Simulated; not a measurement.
The elements of this relaxed trial crystal are hidden behind letters.

```
lattice vectors (Å)
   1.6710    0.9647    6.0276
  -1.6710    0.9647    6.0276
   0.0000   -1.9295    6.0276
fractional positions
X 0.5669 0.5669 0.5669
X 0.7659 0.7659 0.7659
Z 0.0006 0.0006 0.0006
```

Method: DFT PBE, scalar-relativistic, plane waves, PAW. The final run on the 3-atom cell used 420 eV, a Γ-centred 12×12×12 mesh, 0.10 eV smearing and no spin polarisation.

| Quantity | Value |
| --- | --- |
| Space group | R3m (No. 160) |
| Conventional cell | a = 3.342 Å, c = 18.083 Å |
| Volume per atom | 19.43 Å³ |
| Density | 11.08 g/cm³ |
| Formation energy | −0.98 eV/atom |
| Gap on the 12×12×12 mesh of the 3-atom cell | 0 eV (a metal) |

Energies are uncorrected and count from the elements' standard states at the same level.

Task: X is a d-block element of period 6 and Z is a p-block element of period 3. Which elements are they?

Result: X = Hf, Z = S, so the formula is Hf2S, here in the anti-3R molybdenite type. Density times volume gives a mean mass of 11.08 × 19.43/1.6605 = 129.7 u per atom, and this set has 129.7 u. Hf on its first site has 3 S at 2.65 Å, 3 Hf at 3.10 Å, 6 Hf at 3.34 Å and 1 Hf at 3.60 Å; around Hf on its second site lie 3 S at 2.63 Å, 3 Hf at 3.10 Å, 6 Hf at 3.34 Å and 1 Hf at 3.60 Å; around S lie 6 Hf at 2.63–2.65 Å and 6 S at 3.34 Å. Other sets within the hints have nearly the same mass, so mass alone doesn't settle it; this one was computed.

Spin–orbit coupling, which can matter for Hf, is left out. A structure relaxed within its symmetry needn't be a true minimum. Another cell of the same search, in P6_3/mmc, lies 49 meV/atom lower, so this cell isn't the stable form at this level.

Cost: 3 of the runs behind this (PBE cell relaxation; inputs of 3 to 6 atoms) took 50 s to 4 min of wall time each, on one thread of Arm Neoverse V1. Launch command: `dft run input.yaml --threads 1 --pin off --max-ram 2560MiB --backend cpu --events-out ev --progress --plain --runs-dir out`. The hosts were shared with other jobs. The program was a development build.
